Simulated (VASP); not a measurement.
# Be2C in VASP 6.6.1, single-point calculation

INCAR

```
ISMEAR = -1
LCHARG = .FALSE.
LWAVE = .FALSE.
SIGMA = 0.02
LREAL = .FALSE.
ISIF = 2
GGA = XX
ENCUT = 520
EDIFF = 1E-7
NSW = 0
IBRION = -1
PREC = Accurate
NELM = 67
NBANDS = 11
LASPH = .TRUE.
```

KPOINTS

```
KPOINTS created by Atomic Simulation Environment
0
Gamma
10 10 10
0 0 0
```

POSCAR

```
C  Be
 1.0000000000000000
     0.0000000000000000    2.1604856385000000    2.1604856385000000
     2.0956710692999998    0.0000000000000000    2.1604856385000000
     2.0956710692999998    2.1604856385000000    0.0000000000000000
 C   Be
   1   2
Cartesian
  0.0000000000000000  0.0000000000000000  0.0000000000000000
  1.0478355346499999  1.0802428192500000  1.0802428192500000
  3.1435066039499997  3.2407284577500000  3.2407284577500000
```

The recommended PBE PAW datasets give the neutral cell 8 valence electrons.

Command

```
mpirun -np 1 vasp_std
```

Standard output (part)

```
POSCAR found type information on POSCAR C Be
 POSCAR found :  2 types and       3 ions
|     EEEEEEE  RRRRRR   RRRRRR   OOOOOOO  RRRRRR      ###     ###     ###     |
|     E        R     R  R     R  O     O  R     R     ###     ###     ###     |
|     E        R     R  R     R  O     O  R     R     ###     ###     ###     |
|     EEEEE    RRRRRR   RRRRRR   O     O  RRRRRR       #       #       #      |
|     E        R    R   R    R   O     O  R    R      ###     ###     ###     |
|     EEEEEEE  R     R  R     R  OOOOOOO  R     R     ###     ###     ###     |
|     Error: One of the selected functionals does not exist.                  |
|       ---->  I REFUSE TO CONTINUE WITH THIS SICK JOB ... BYE!!! <----       |
```

VASP stopped before the first electronic step.

Q: What is wrong with this input?

A: Unknown functional word. VASP stopped before the first electronic step.

Time and hardware: the VASP run behind this (3 atoms in its input) lasted 0.8 s of wall time on one MPI rank of Intel Xeon Platinum 8488C. The host was shared with other jobs.
